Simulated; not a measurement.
**LaCl3 (ReO3 type): other levels of theory at one geometry**

An exercise on one series of results from a longer session: the logs are not shown, and one member is left open.

Method: DFT at several levels, plane waves, PAW.

1 further run of the same task is left out (it didn't finish). Runs told in other sessions of the task aren't counted.

**The system as given**

Symmetry: Pm-3m, No. 221, cubic system. The conventional cell has a = 5.591 Å, b = 5.591 Å, c = 5.591 Å, α = 90.00°, β = 90.00°, γ = 90.00°. La (site symmetry m-3m) has 6 Cl at 2.80 Å in its first shell of neighbours. Cl (site symmetry 4/mmm) has 2 La at 2.80 Å in its first shell of neighbours.

As a file:

```cif
data_structure
_symmetry_space_group_name_H-M 'Pm-3m'
_symmetry_Int_Tables_number 221
_cell_length_a 5.5906
_cell_length_b 5.5906
_cell_length_c 5.5906
_cell_angle_alpha 90.000
_cell_angle_beta 90.000
_cell_angle_gamma 90.000
_cell_volume 174.73
loop_
_atom_site_label
_atom_site_type_symbol
_atom_site_symmetry_multiplicity
_atom_site_Wyckoff_symbol
_atom_site_fract_x
_atom_site_fract_y
_atom_site_fract_z
_atom_site_occupancy
La1 La 1 a 0.00000 0.00000 0.00000 1
Cl1 Cl 3 d 0.50000 0.00000 0.00000 1
```

An earlier run at PBE left this cell at 43.682 Å³/atom and 0.00 GPa (6×6×6 mesh), mesh gap 4.13 eV.

Levels to run: PBE+SOC; r²SCAN; PBEsol; LDA; HSE06. Hardware: 2 threads of Arm Neoverse V2, shared host.

Set-up of the first run:

The input, input.yaml:

```yaml
crystal:
  lattice:
    - [5.590556703, 0.0, 0.0]
    - [0.0, 5.590556703, 0.0]
    - [0.0, 0.0, 5.590556703]
  atoms:
    - { symbol: La, position: [0.0, 0.0, 0.0] }
    - { symbol: Cl, position: [0.5, 0.0, 0.0] }
    - { symbol: Cl, position: [0.0, 0.0, 0.5] }
    - { symbol: Cl, position: [0.0, 0.5, 0.0] }
basis:
  ecutwfc: 420
  ecutrho_ratio: 4
kpoints:
  mp_grid: { grid: [6, 6, 6] }
hamiltonian:
  xc: pbe
scf:
  occupations: { method: gaussian, width: 0.05 }
output:
  forces: true
  stress: true
  eigenvalues: true
  populations: true
  hubbard: { sites: [{ species: La, l: f }] }
  dos: { projected: true, de: 0.02 }
  write_density: true
  write_potential: true
  elf: true
  volumetric_format: npy
magnetization:
  noncollinear: true
  spin_orbit: true
```

The run is started by

```bash
$ dft run input.yaml --threads 2 --pin off --max-ram 2662MiB --backend cpu --events-out ev --progress --plain --runs-dir out
```

Steps of the session up to this table: PBE+SOC; r²SCAN; PBEsol; LDA; HSE06.

One of the session's tables, all rows but one given; the rest of the session is left out.

```
  level  gap on the mesh (eV)  pressure (GPa)
    PBE                  4.13             0.0
    LDA                     ?               ?
 PBEsol                  4.12            -1.1
PBE+SOC                  4.00             0.0
 r²SCAN                  4.78            -0.1
  HSE06                  5.67            -0.2
```

Estimate the missing values for LDA.

The run gave: gap on the mesh (eV): 4.02; pressure (GPa): -2.1. In the column «gap on the mesh (eV)» it lies between PBE+SOC (4.00) and PBEsol (4.12).

The pressure runs from -2.1 GPa (LDA) to 0.0 GPa (PBE); a negative pressure means that level wants a smaller cell, a positive one a larger cell. The gap is widest with HSE06 (5.67 eV) and narrowest with PBE+SOC (4.00 eV). Total energies of different levels have different zeros and can't be compared.

Caveats from the session: Warnings in the runs' records: xc potential rough in thin density, stress exchange threshold loose, stress scf threshold loose.

Wall time of the runs with 4 atoms in the input: LDA single point, 2.6 s; PBEsol single point, 2.6 s; r2SCAN single point, 8.5 s; PBE single point, 19 s; PBE single point with spin-orbit coupling, 22 s; HSE06 single point, 44 s. They ran on 2 threads of Arm Neoverse V2. Each time covers all that its run computed. The machines were shared with other jobs. The program was a development build.
